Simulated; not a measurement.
AlZnGeH, a known structure type with other elements, at an estimated volume

```
CELL_PARAMETERS angstrom
1.92723 3.33806 0.00000
-1.92723 3.33806 0.00000
0.00000 0.00000 4.62735
ATOMIC_POSITIONS crystal
Zn 0.00000 0.00000 0.00000
Al 0.66667 0.66667 0.53950
Ge 0.33333 0.33333 0.45510
H 0.66667 0.66667 0.87030
```

Method: r2SCAN, no spin polarisation; PAW, plane waves to 500 eV, 10×10×7 Γ-centred mesh, fermi-dirac occupations (width 0.1 eV), atoms fixed.

Which atom feels the largest force, and which way?

The largest is on H4: 2.24 eV/Å, components (0.00, 0.00, 2.24). It makes 180° with the line to a nearest neighbour, Al2 at 1.53 Å, pointing away from it.

Is the cell too large or too small?

The pressure is 13.0 GPa (compression positive), so with the atoms held at these fractions the cell would first expand; the forces are large, so a full relaxation may end otherwise. The principal stresses 5.7, 16.6, 16.6 GPa differ, so its shape would change too.

What is the formation energy?

0.61 eV an atom against the elements' usual phases (free molecules for gases, crystals otherwise, with no correction for O₂ or N₂), so at this geometry it isn't bound against them. Relaxing would lower it.

Is there a gap?

It is a metal, with about 0.86 states/eV a cell as the mean within 0.25 eV of the Fermi level, mostly Ge p (58 %) and Zn s (15 %).

Which element gives electrons and which takes them?

Bader charges in e: Al +2.09, Zn +0.53, Ge -1.86, H -0.77. In the mean Al gives up most and Ge takes most.

Origin: a known structure type with other elements, at an estimated volume, so it need not be a known compound. Caveats: atoms or cell far from equilibrium.

Cost: the run behind this (4 atoms in its input) took 84 s of wall time on one thread (processor not recorded). The program was a development build.
